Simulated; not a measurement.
**Lattice vibrations of PdCl2 at Γ**

Level of theory: DFT PBE+D3(BJ), scalar-relativistic, plane waves, PAW. Cutoff 420 eV, 16×16×6 k-points (Γ-centred), Fermi-Dirac smearing of 0.15 eV. No spin polarisation. Phonons by linear response, acoustic sum rule imposed.

Relaxed structure:
```
Pd Cl
1.0
     2.96850    0.00000    0.00000
     0.00000    2.96850    0.00000
     0.00000    0.00000    7.82333
Pd Cl
1 2
Direct
  0.00000 0.00000 0.00000
  0.00000 0.00000 0.28380
  0.00000 0.00000 0.71620
```

The structure comes from a generated guess, relaxed at this level; another structure or a mixture of phases may lie lower. In a metal, frequencies depend on the k mesh and the smearing, soft modes most.

(1) Is this structure stable against zone-centre distortions?

(2) List the optical modes at Γ (i marks imaginary ones).

Results:

(1) Yes, at Γ: no optical mode is imaginary. Strains and other wave vectors aren't tested by this run.

(2)
| frequency (THz) | degeneracy |
| --- | --- |
| 1.83 | 2 |
| 4.73 | 2 |
| 9.41 | 1 |
| 11.23 | 1 |

The PBE+D3(BJ) phonon run behind this needed 3.5 min (wall time) on one thread of Arm Neoverse V1, with a peak memory of 1.3 GiB. Command: `dft run input.yaml --threads 1 --pin off --max-ram 2048MiB --backend cpu --events-out ev --progress --plain --runs-dir out`. The host was shared, so the time is rough. The program was a development build.
